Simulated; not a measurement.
# FeP — 57Fe Mössbauer parameters

Cell: an entry of the Crystallography Open Database (COD), ions relaxed with PBE at fixed cell.

Space group Pnma (No. 62); a = 5.1870, b = 3.0930, c = 5.7930 Å.

```csv
site,Wyckoff,site symmetry,x,y,z
Fe,4c,.m.,0.0012,0.7500,0.2019
P,4c,.m.,0.8081,0.7500,0.5683
```

One atom of each set is listed.

All values are calculated (DFT, r2SCAN, plane waves and PAW, scalar-relativistic, collinear spin, 500 eV cutoff, Γ-centred 9×15×8 k-points, Fermi–Dirac smearing 0.05 eV), not measured. Start moments as typed (μB): 5 on each Fe, none on the rest. The program fits them to the shells of the files, so those used differ somewhat.

Isomer shifts (against α-Fe) follow from the electron density at the nucleus, δ = α(ρ − ρ₀), with α = -0.330 mm s⁻¹ a₀³ and ρ₀ = 14889.24 a₀⁻³ from a line fitted to 9 measured compounds at this level of theory (rms miss 0.08 mm/s). ΔE_Q = ½eQV_zz(1 + η²/3)^½ with Q = 0.160 b for the 14.4 keV state. B_c is the Fermi-contact field along the atom's own moment; orbital and dipolar fields are not included.

Problem. Give the isomer shift and quadrupole splitting and contact field of each Fe site.

Solution. 

```json
{"site": "Fe", "atoms": "4", "first shell": "6 P at 2.23–2.36 Å", "ρ − ρ₀ (a₀⁻³)": "-0.95", "δ (mm/s)": "0.31", "ΔE_Q (mm/s)": "-0.78", "η": "0.96", "|m| (μB)": "0.57", "B_c (T)": "-1.4"}
```



At this cell the r2SCAN pressure is -9 GPa, so with r2SCAN the cell would shrink if it were relaxed. The entry's cell may itself be off. Runs of this kind can end above the lowest electronic state. The program didn't check the stability of this electronic state in full, so a lower one may lie near. With no gap above 0.1 eV, as in a metal, the gradients converge slowly in k; expect changes of a tenth or more on a denser mesh. With these PAW files V_zz is typically within 2 to 3 % of all-electron values, but misses above 10 % occur on Fe. The run lost most of its start moments on Fe; a state with other moments may lie lower. The magnetic order is the one that the run reached from its start moments, not necessarily the measured one (the real compound may not order at all); the program found signs of a lower order. Semilocal functionals underestimate the core's spin polarisation, so contact fields of ionic iron come out too small in magnitude. On Fe B_c is a small difference of large parts, and can be wrong severalfold and even in sign.

Hardware: 4 threads of AMD EPYC 7R43 64-Core Processor (Zen 3) (x86_64; 48 cores open to the job, memory cap 10.0 GiB, no GPU), a shared host with a load of 0.3 a core. Wall time 3.1 min, CPU time 12 min, peak memory 2.2 GiB.
